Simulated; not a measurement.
## Cs₃Bi₂Cl₉: Cl-37 nuclear quadrupole resonance

Cell: a computed structure from the Materials Project (it need not be an observed phase), ions relaxed with PBE at fixed cell.

Space group P321 (No. 150); a = 7.6889, c = 9.4997 Å, γ = 120.00°.

```
site  Wyckoff  site symmetry       x       y       z
 Cs1       1a            32.  0.0000  0.0000  0.0000
 Cs2       2d            3..  0.6667  0.3333  0.6588
  Bi       2d            3..  0.6667  0.3333  0.1875
 Cl6       3e            .2.  0.4827  0.0000  0.0000
 Cl9       6g              1  0.1611  0.8228  0.6644
```

One atom of each set is listed.

All values are calculated (DFT, r2SCAN, plane waves and PAW, scalar-relativistic, 500 eV cutoff, Γ-centred 4×4×3 k-points, Fermi–Dirac smearing 0.02 eV), not measured.

Cl-37: I = 3/2, Q = -63.93 mb (year-2017 value). Static lattice, zero field.

**Question.** Predict the zero-field Cl-37 lines of each site.

**Answer.** For I = 3/2 there is one line, ν = (|C_Q|/2)(1 + η²/3)^½.

```
site  atoms  V_zz (10²¹ V/m²)  C_Q (MHz)     η  line frequencies (MHz)
 Cl6      3             10.11      -15.6  0.03                    7.82
 Cl9      6             11.75      -18.2  0.02                    9.08
```

**Question.** And for Cl-35 (I = 3/2, Q = -81.12 mb) on Cl9?

**Answer.** C_Q scales with Q to -23.1 MHz, with lines at 11.5 MHz.

At Cl6 V_zz points along the line of its two bonds (within 3°). At Cl9 V_zz points along its bond to Bi (within 2°).

Without spin–orbit coupling the gradients at and beside Bi can be off by some per cent, at some sites by more.

Cost: the run behind this (14 atoms in its input) needed 86 s of wall time on one thread of Intel Xeon Platinum 8259CL (Skylake/Cascade Lake). The command was `dft run input.yaml --threads 1 --pin off --max-ram 2560MiB --backend cpu --events-out ev --progress --plain --runs-dir out`. The host was shared, and the program was a development build.
